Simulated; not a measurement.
## GaSb₃: from a guess to a relaxed structure

Method: DFT PBE, scalar-relativistic, plane waves, PAW. Cutoff 420 eV, Gaussian smearing, Γ-centred meshes. Cell and atoms relax first on a coarse mesh, the cell is then made exact in the group found at 0.06 to 0.08 Å, and last on a converged mesh; the steps can't lower the symmetry of their start. No spin polarisation.

The guess for GaSb₃ was made by a generator: random cell by space group and Wyckoff sites (I4/mmm, No. 139). The dimensions are guesses.

```cif
data_structure
_symmetry_space_group_name_H-M 'P 1'
_symmetry_Int_Tables_number 1
_cell_length_a 5.8525
_cell_length_b 5.8525
_cell_length_c 5.8525
_cell_angle_alpha 127.239
_cell_angle_beta 127.239
_cell_angle_gamma 77.862
_cell_volume 123.15
loop_
_atom_site_label
_atom_site_type_symbol
_atom_site_fract_x
_atom_site_fract_y
_atom_site_fract_z
_atom_site_occupancy
Ga1 Ga 0.50000 0.50000 0.00000 1
Sb1 Sb 0.50000 0.00000 0.50000 1
Sb2 Sb 0.00000 0.50000 0.50000 1
Sb3 Sb 0.00000 0.00000 0.00000 1
```

The zero of energy is the elements' standard structures at the same level; no fitted shifts are applied.

**Question.** Which structure results?

**Answer.** The symmetry goes from I4/mmm (No. 139) to Im-3m (No. 229). The volume per atom shrinks by 10.6 %, from 30.8 to 27.5 Å³. The shortest distance goes from 2.60 Å (Ga–Sb and Sb–Sb) to 3.02 Å (Ga–Sb and Sb–Sb). The end is written in a standard setting, so origin, axes and order of atoms can differ from the start's. Conventional cell: a = 6.039 Å. Ga is surrounded by 6 Sb at 3.02 Å; Sb is surrounded by 2 Ga at 3.02 Å and 4 Sb at 3.02 Å.

```yaml
crystal:
  lattice:
    - [-3.01957, 3.01957, 3.01957]
    - [3.01957, -3.01957, 3.01957]
    - [3.01957, 3.01957, -3.01957]
  atoms:
    - { symbol: Ga, position: [0.00000, 0.00000, 0.00000] }
    - { symbol: Sb, position: [0.00000, 0.50000, 0.50000] }
    - { symbol: Sb, position: [0.50000, 0.00000, 0.50000] }
    - { symbol: Sb, position: [0.50000, 0.50000, 0.00000] }
```

**Question.** How does it come out in energy, and is it a metal?

**Answer.** The formation energy is +0.07 eV/atom and the gap on the 8×8×8 mesh of the 4-atom cell is 0 eV (a metal).

The separate elements lie lower, so it is unstable against them.

The last run used Gaussian smearing of 0.10 eV. Spin–orbit coupling, which can matter for Sb, is left out. A structure relaxed within its symmetry needn't be a true minimum.

Of two of the runs behind this (PBE cell relaxation; inputs of 4 atoms), the shorter took 26 s of wall time and the longer 74 s, on one thread of Arm Neoverse V2. Launch command: `dft run input.yaml --threads 1 --pin off --max-ram 2560MiB --backend cpu --events-out ev --progress --plain --runs-dir out`. The hosts were shared, and the program was a development build.
